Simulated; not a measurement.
Mg started on a Sn site in cubic perovskite SrSnO3, 40 atoms, charge 0

The calculation used DFT, PBEsol, PAW, plane waves.

Command:

```sh
dft run in.yaml --threads 8 --pin off --max-ram 118750MiB --runs-dir r --events-out ev --progress --plain --backend cuda --devices 0, --max-vram 170GiB
```

The input less its lattice and atoms (starting moments on atoms near the defect: 2 μB in all):

```yaml
crystal:
  symmetry: { detect: false }
kpoints:
  mp_grid: { grid: [1, 1, 1], shift: [0.25, 0.25, 0.25] }
hamiltonian:
  xc: pbesol
magnetization:
  spin_polarized: true
scf:
  occupations: { method: fermi_dirac, width: 0.01 }
relax:
  f_tol: 0.03
  max_steps: 80
  escape_saddle: false
  adjacent_minimum: "off"
output:
  forces: true
  eigenvalues: true
  populations: true
```

Start:

```xyz
40
Lattice="8.1167 0.0000 0.0000 0.0000 8.1167 0.0000 0.0000 0.0000 8.1167" Properties=species:S:1:pos:R:3 pbc="T T T"
Sr    0.0165    8.1132    0.0134
Sr    0.0251    0.0132    4.0600
Sr    0.0112    4.0792    8.0966
Sr    0.0240    4.1008    4.0620
Sr    4.0846    0.0063    8.0982
Sr    4.0847    8.1078    4.0572
Sr    4.0447    4.0353    0.0094
Sr    4.0359    4.0445    4.0517
Mg    2.0615    2.0208    2.0000
Sn    2.0174    2.0347    6.0784
Sn    2.0292    6.0868    2.0539
Sn    2.0489    6.0530    6.0634
Sn    6.0647    2.0311    2.0286
Sn    6.0784    1.9997    6.0957
Sn    6.0791    6.0812    2.0346
Sn    6.0764    6.0687    6.0982
O     2.0437    2.0259    8.1004
O     2.0126    2.0147    4.0924
O     2.0226    6.0962    0.0201
O     2.0731    6.0783    4.0756
O     6.0902    2.0774    0.0012
O     6.1129    2.0064    4.0300
O     6.0692    6.0943    0.0220
O     6.0745    6.0982    4.0608
O     8.1070    1.9983    2.0165
O     0.0176    2.0101    6.0736
O     0.0044    6.1092    2.0537
O     0.0134    6.0693    6.0719
O     4.0334    2.0382    2.0317
O     4.0853    2.0287    6.0938
O     4.0286    6.0798    2.0156
O     4.0162    6.0954    6.1270
O     2.0688    8.1048    2.0621
O     2.0293    8.0945    6.0978
O     1.9839    4.0355    2.0356
O     2.0488    4.0618    6.0550
O     6.0935    0.0092    2.0297
O     6.0685    0.0092    6.1015
O     6.0767    4.0539    2.0320
O     6.1165    4.0534    6.0891
```

Steps:

```tsv
step	energy less the first (eV)	largest force component (eV/Å)
start	0.000	1.537
1	-0.116	0.486
2	-0.534	0.403
3	-0.851	0.779
4	-1.489	0.357
5	-1.829	0.122
6	-1.895	0.094
7	-1.903	0.023
8	-1.903	0.023
```

A structure on the way, about -0.53 eV from the start:

```xyz
40
Lattice="8.1167 0.0000 0.0000 0.0000 8.1167 0.0000 0.0000 0.0000 8.1167" Properties=species:S:1:pos:R:3 pbc="T T T"
Sr    8.1128    0.0288    0.0248
Sr    0.0593    0.0024    3.9926
Sr    0.0352    3.9950    0.0527
Sr    0.0771    4.0181    4.0378
Sr    4.0681    0.0497    0.0226
Sr    4.0358    0.0477    4.0083
Sr    4.0011    4.0099    0.0281
Sr    4.0217    4.0374    4.0177
Mg    2.0123    2.0185    2.0401
Sn    2.0522    2.0193    6.0935
Sn    2.0239    6.0720    2.0319
Sn    2.0081    6.0871    6.1003
Sn    6.0895    2.0214    2.0172
Sn    6.1036    2.0331    6.0797
Sn    6.0888    6.0852    2.0404
Sn    6.0800    6.0929    6.0913
O     2.0445    2.0230    8.1116
O     2.0168    2.0138    4.0647
O     1.8861    6.0826    8.1094
O     2.1756    6.1067    4.0728
O     6.0784    2.1358    8.1006
O     6.1190    1.9405    4.0673
O     6.2674    5.9818    0.0061
O     5.9028    6.1860    4.0676
O     8.0929    1.9695    2.0254
O     0.0042    2.0057    6.1082
O     8.1046    6.1664    2.1890
O     8.1039    6.1299    5.9224
O     4.0811    2.0924    2.0554
O     4.0723    2.0511    6.0523
O     4.0708    6.0013    1.8681
O     4.0559    6.0604    6.2885
O     2.0825    8.0867    2.0041
O     2.0621    8.1042    6.1119
O     1.9829    4.0706    2.0387
O     1.9992    4.0585    6.0892
O     5.9907    8.1035    1.9427
O     6.0728    8.1123    6.2054
O     6.1841    4.0632    2.1296
O     6.1030    4.0545    5.9804
```

End:

```xyz
40
Lattice="8.1167 0.0000 0.0000 0.0000 8.1167 0.0000 0.0000 0.0000 8.1167" Properties=species:S:1:pos:R:3 pbc="T T T"
Sr    7.9868    8.0545    0.0264
Sr    0.1919    0.1218    4.0034
Sr    8.0922    3.8807    0.0619
Sr    0.1472    4.1547    4.0293
Sr    3.9167    8.0167    0.0333
Sr    4.0867    0.1704    3.9988
Sr    3.8716    3.9314    0.0587
Sr    4.1917    4.1149    4.0361
Mg    2.0307    2.0263    2.0311
Sn    2.0318    2.0262    6.0892
Sn    2.0311    6.0843    2.0305
Sn    2.0312    6.0849    6.0897
Sn    6.0896    2.0264    2.0316
Sn    6.0899    2.0260    6.0893
Sn    6.0898    6.0846    2.0310
Sn    6.0895    6.0845    6.0891
O     2.2836    1.8374    8.0937
O     1.7797    2.2160    4.0850
O     1.7601    6.4200    8.1094
O     2.3028    5.7507    4.0692
O     5.9087    2.4272    8.1107
O     6.2708    1.6242    4.0685
O     6.5213    5.8411    0.0003
O     5.6582    6.3280    4.0615
O     8.0973    1.8368    1.8085
O     8.1111    1.7328    6.3603
O     8.1071    6.3168    2.3878
O     8.1158    6.3953    5.7274
O     4.0817    2.2157    2.2535
O     4.0691    2.3199    5.8180
O     4.0724    5.8523    1.6748
O     4.0632    5.7736    6.4503
O     2.2279    8.0825    2.2732
O     2.3401    8.1024    5.8014
O     1.8347    4.0864    1.7884
O     1.7227    4.0669    6.3766
O     5.8570    8.1050    1.6772
O     5.7942    0.0010    6.4548
O     6.3222    4.0642    2.3861
O     6.3862    4.0512    5.7245
```

The run converged.

Time: 8.1 s of wall time on one NVIDIA GB200 with 8 processor threads, on a host shared with other runs; peak host memory 1.7 GiB.

(1) How much energy did the relaxation gain, and which atom moved most?

The moment started at 2 μB and ended at 2.0 μB; no other spin state is shown. The one k point has no symmetry partners, which can distort the end along one axis.

Answers

(1) 1.90 eV in 8 steps, from a start with small random displacements (the gain also holds any tilting of the ideal host); atom 23 (O) moved 0.52 Å, the median atom 0.30 Å (drift of the whole cell removed).
